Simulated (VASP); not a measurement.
KH (strained zincblende): one r²SCAN single-point calculation in two programs

```
K H
1.0
     0.00000    3.23740    3.10423
     3.23740    0.00000    3.10423
     3.23740    3.23740    0.00000
K H
1 1
Direct
  0.00000 0.00000 0.00000
  0.25000 0.25000 0.25000
```

The two codes use different PAW datasets and cutoffs. VASP's cell holds 10 valence electrons and the unnamed code's 10. The unnamed code's stress includes a Pulay correction; VASP's doesn't.

Cutoffs: 520 eV in VASP, 500 eV in the unnamed code. k meshes: 8×8×8 and 8×8×8.

|  | VASP | unnamed code |
| --- | --- | --- |
| gap between bands v and c | 3.83 eV | 3.83 eV |
| least direct gap | 4.14 eV | 4.14 eV |
| pressure | -0.8 GPa | -0.8 GPa |

Band v is the last that the valence electrons fill when counted band by band, and c is the next. Levels in eV from the top of v, the unnamed code:

```csv
point,v−1,v,c,c+1
Γ,-13.15,-1.39,5.74,7.39
X,-13.20,0.00,4.24,5.49
K,-13.19,-0.06,4.53,5.10
L,-13.17,-0.33,3.83,7.21
W,-13.19,-0.02,4.71,5.31
```

VASP:

```tsv
point	v−1	v	c	c+1
Γ	-13.23	-1.38	5.74	7.39
X	-13.27	0.00	4.24	5.49
K	-13.26	-0.06	4.53	5.10
L	-13.24	-0.33	3.83	7.21
W	-13.26	-0.02	4.71	5.31
```

Cost: the r2SCAN single point behind this (2 atoms in its input) took 3.9 min of wall time on one MPI rank of Intel Xeon Platinum 8488C. Launch command: `mpirun -np 1 vasp_std`. The host was shared with other jobs.
